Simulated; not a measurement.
A run of the program is set up as follows.

input.yaml

```yaml
crystal:
  lattice:
    - [0.0, 3.17383, 3.17383]
    - [3.17383, 0.0, 3.17383]
    - [3.17383, 3.17383, 0.0]
  atoms:
    - { symbol: Ge, position: [0.0, 0.0, 0.0] }
    - { symbol: Se, position: [0.75, 0.75, 0.75] }
hamiltonian:
  xc: pbesol
  pseudopotentials: { kind: paw }
kpoints:
  mp_grid: { grid: [7, 7, 7] }
scf:
  occupations: { method: fermi_dirac, width: 0.05 }
output:
  forces: true
  stress: true
  eigenvalues: true
  write_density: true
  write_potential: true
  elf: true
  volumetric_format: npy
relax:
  f_tol: 0.01
  max_steps: 40
  cell: { stress_tol: 0.05 }
```

Potentials or basis: built-in PAW.

Command:

```sh
$ dft run input.yaml --threads 2 --pin off --max-ram 5632MiB --backend cpu --events-out ev --progress --plain --runs-dir out
```

What does it give for the band gap on the k mesh?

None (metal or under the smearing width).

Estimate the space group after relaxing (to 0.05 Å).

F-43m (No. 216).

What does it give for the relaxed volume?

30.27 Å³/atom.

Final structure:
```yaml
crystal:
  lattice:
    - [0.00000, 3.11654, 3.11654]
    - [3.11654, 0.00000, 3.11654]
    - [3.11654, 3.11654, 0.00000]
  atoms:
    - { symbol: Ge, position: [0.00000, 0.00000, 0.00000] }
    - { symbol: Se, position: [0.75000, 0.75000, 0.75000] }
```

Caveat: the PAW data sets come from PBE, with cores solved anew for the run's functional, which leaves a small shift of forces and pressure.

Cost: the PBEsol cell relaxation behind this (2 atoms in its input) took 5.2 s on 2 threads of Intel Xeon Platinum 8581C (Emerald Rapids), with a peak memory of 0.41 GiB. The host was shared, and the program was a development build.
